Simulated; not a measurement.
Computed with DFT PBE, scalar-relativistic, plane waves, PAW. All cells share a 420 eV cutoff and Γ-centred k meshes spaced about 0.3 Å⁻¹ or finer (0.25 for metals, 2π included). No spin polarisation.

These are static total energies at zero pressure.

Compare these two cells of AlGaN2, each relaxed at this level.

A.

```cif
data_structure
_symmetry_space_group_name_H-M 'I-42d'
_symmetry_Int_Tables_number 122
_cell_length_a 4.4726
_cell_length_b 4.4726
_cell_length_c 8.9547
_cell_angle_alpha 90.000
_cell_angle_beta 90.000
_cell_angle_gamma 90.000
_cell_volume 179.13
loop_
_atom_site_label
_atom_site_type_symbol
_atom_site_symmetry_multiplicity
_atom_site_Wyckoff_symbol
_atom_site_fract_x
_atom_site_fract_y
_atom_site_fract_z
_atom_site_occupancy
Al1 Al 4 a 0.00000 0.00000 0.00000 1
Ga1 Ga 4 b 0.50000 0.00000 0.25000 1
N1 N 8 d 0.76349 0.25000 0.12500 1
```

B.

```cif
data_structure
_symmetry_space_group_name_H-M 'P-4m2'
_symmetry_Int_Tables_number 115
_cell_length_a 3.1685
_cell_length_b 3.1685
_cell_length_c 4.4628
_cell_angle_alpha 90.000
_cell_angle_beta 90.000
_cell_angle_gamma 90.000
_cell_volume 44.80
loop_
_atom_site_label
_atom_site_type_symbol
_atom_site_symmetry_multiplicity
_atom_site_Wyckoff_symbol
_atom_site_fract_x
_atom_site_fract_y
_atom_site_fract_z
_atom_site_occupancy
Al1 Al 1 a 0.00000 0.00000 0.00000 1
Ga1 Ga 1 c 0.50000 0.50000 0.50000 1
N1 N 2 g 0.50000 0.00000 0.76173 1
```

Problem. Which would you expect to be lower, and how large is the difference?

Solution. They are level within the accuracy (2 meV/atom apart, with A the lower in these runs). A has the chalcopyrite type, space group I-42d (No. 122), 11.2 Å³/atom and a gap of 2.71 eV on its mesh; B has Al and Ga ordered on zinc blende sites, space group P-4m2 (No. 115), 11.2 Å³/atom and a gap of 2.64 eV. In A, Al is surrounded by 4 N at 1.90 Å; Ga has 4 N at 1.97 Å; N is surrounded by 2 Al at 1.90 Å and 2 Ga at 1.97 Å. In B, around Al lie 4 N at 1.91 Å; Ga is surrounded by 4 N at 1.97 Å; around N lie 2 Al at 1.91 Å and 2 Ga at 1.97 Å. Both come from trial cells of a structure search, whose lowest cell (Pna2_1, 11.2 Å³/atom) lies 10 meV/atom below the lower of the two.

Kohn–Sham gaps at this level usually fall short of measured ones. Cells relaxed within their symmetry can be saddle points. Some structure types and database cells were kept out of the candidates from the start, so a known form may be missing.

Run times: 3 of the runs behind this (PBE cell relaxation; inputs of 4 to 16 atoms) took 36 s to 5.3 min of wall time each, on one thread of Intel Xeon at 2.5 GHz (Skylake/Cascade Lake). Launch command: `dft run input.yaml --threads 1 --pin off --max-ram 2560MiB --backend cpu --events-out ev --progress --plain --runs-dir out`. The hosts were shared with other jobs. The program was a development build.
